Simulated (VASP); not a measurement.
Runs of VASP 6.6.1 on ThSb. All rows change the cell; the cell of one of them follows. The structure is cubic, space group Fm-3m (No. 225). The conventional cell has a = 6.399 Å, b = 6.399 Å, c = 6.399 Å, α = 90.00°, β = 90.00°, γ = 90.00°. Th (site symmetry m-3m) is surrounded by 6 Sb at 3.20 Å. Sb (site symmetry m-3m) is surrounded by 6 Th at 3.20 Å. The cell comes from a database or a generator and needn't be the stable form of this composition.

```tsv
cell	gap on the mesh (eV)	pressure (GPa)	largest force (eV/Å)
mode 4 frozen in at +0.000 Å, equal normal strain along x, y and z +0.0167	none	-3.8	-
mode 4 frozen in at +0.000 Å, equal normal strain along x, y and z -0.0083	none	(a)	-
mode 4 frozen in at -0.026 Å, equal normal strain along x, y and z +0.0083	none	(b)	0.28
mode 4 frozen in at -0.077 Å, equal normal strain along x, y and z -0.0083	none	2.9	1.01
```

Alike in all rows: task single point; level PBEsol; potentials or basis VASP PAW PBE potentials, release 64 (Th, Sb); no spin polarisation; k mesh 12 × 12 × 12; cutoff (eV) 520; smearing gaussian 0.15 eV.

Fill in the values left out.

(a) 2.5; (b) -1.9.

Caveats: the PAW data sets were made with another functional, which shifts forces and pressure a little; spin-orbit coupling is left out, which moves the levels of the heavy elements.

A k mesh can miss the band edges, and the runs leave out spin-orbit coupling on Sb, Th.

A gap of «none» marks a metal or a gap under the smearing width.

Run times: 4 timed runs behind this (PBEsol single point; inputs of 2 atoms) took 45 s to 5.6 min of wall time each, on one MPI rank of Intel Xeon Platinum 8488C (Sapphire Rapids). Launch command: `mpirun -np 1 vasp_std > vasp.out`. The hosts were shared, so the times are rough.
